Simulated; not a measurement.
Theory: DFT PBE, scalar-relativistic, plane waves, PAW. All cells share a 420 eV cutoff and Γ-centred k meshes spaced about 0.3 Å⁻¹ or finer (0.25 for metals, 2π included). No spin polarisation.

Temperature and zero-point effects are left out.

Compare these two cells of Be₃Se₂S, each relaxed at this level.

A.

```yaml
crystal:
  lattice:
    - [3.58307, 0.00000, 0.00000]
    - [-1.79153, 3.10303, 0.00000]
    - [0.00000, 0.00000, 17.70185]
  atoms:
    - { symbol: Be, position: [0.66667, 0.33333, 0.61973] }
    - { symbol: Be, position: [0.33333, 0.66667, 0.79151] }
    - { symbol: Be, position: [0.66667, 0.33333, 0.96313] }
    - { symbol: Be, position: [0.33333, 0.66667, 0.46313] }
    - { symbol: Be, position: [0.66667, 0.33333, 0.29152] }
    - { symbol: Be, position: [0.33333, 0.66667, 0.11973] }
    - { symbol: Se, position: [0.33333, 0.66667, 0.66474] }
    - { symbol: Se, position: [0.66667, 0.33333, 0.83569] }
    - { symbol: Se, position: [0.33333, 0.66667, 0.33569] }
    - { symbol: Se, position: [0.66667, 0.33333, 0.16474] }
    - { symbol: S, position: [0.33333, 0.66667, 0.00020] }
    - { symbol: S, position: [0.66667, 0.33333, 0.50020] }
```

B.

```yaml
crystal:
  lattice:
    - [5.36945, -3.09918, 0.00000]
    - [5.36945, 3.09918, 0.00000]
    - [0.00000, 0.00000, 5.89918]
  atoms:
    - { symbol: Be, position: [0.51415, 0.16622, 0.11315] }
    - { symbol: Be, position: [0.83378, 0.48585, 0.11315] }
    - { symbol: Be, position: [0.15382, 0.84618, 0.13115] }
    - { symbol: Be, position: [0.16622, 0.51415, 0.61315] }
    - { symbol: Be, position: [0.48585, 0.83378, 0.61315] }
    - { symbol: Be, position: [0.84618, 0.15382, 0.63114] }
    - { symbol: Se, position: [0.50332, 0.16692, 0.49293] }
    - { symbol: Se, position: [0.49668, 0.83308, 0.99293] }
    - { symbol: Se, position: [0.83308, 0.49668, 0.49293] }
    - { symbol: Se, position: [0.16692, 0.50332, 0.99293] }
    - { symbol: S, position: [0.83758, 0.16242, 0.99419] }
    - { symbol: S, position: [0.16242, 0.83758, 0.49419] }
```

**Question.** Which placement of the atoms is lower in energy, and by how much?

**Answer.** B is lower, by 10 meV/atom. The two share one framework of sites and differ in which element sits where. A has Se and S ordered on wurtzite sites, space group P6_3mc (No. 186), 16.4 Å³/atom and a gap of 3.24 eV on its mesh; B has Se and S ordered on wurtzite sites, space group Cmc2_1 (No. 36), 16.4 Å³/atom and a gap of 3.41 eV. Counting S or Se atoms around Be (for each partner element, those within 1.25 times its shortest distance or 1.15 times the sum of covalent radii, where it is the nearest in units of that sum or under 1.3), A and B both have Be 4. Both come from trial cells of a structure search.

Kohn–Sham gaps at this level usually fall short of measured ones. With atoms moved at random, B came back. A had no clear such test and can be a saddle point.

Run times: of two of the runs behind this (PBE cell relaxation; inputs of 12 atoms), the shorter took 34 s of wall time and the longer 83 s, on one thread of Intel Xeon 6975P-C (Granite Rapids). Launch command: `dft run input.yaml --threads 1 --pin off --max-ram 2560MiB --backend cpu --events-out ev --progress --plain --runs-dir out`. The hosts were shared, and the program was a development build.
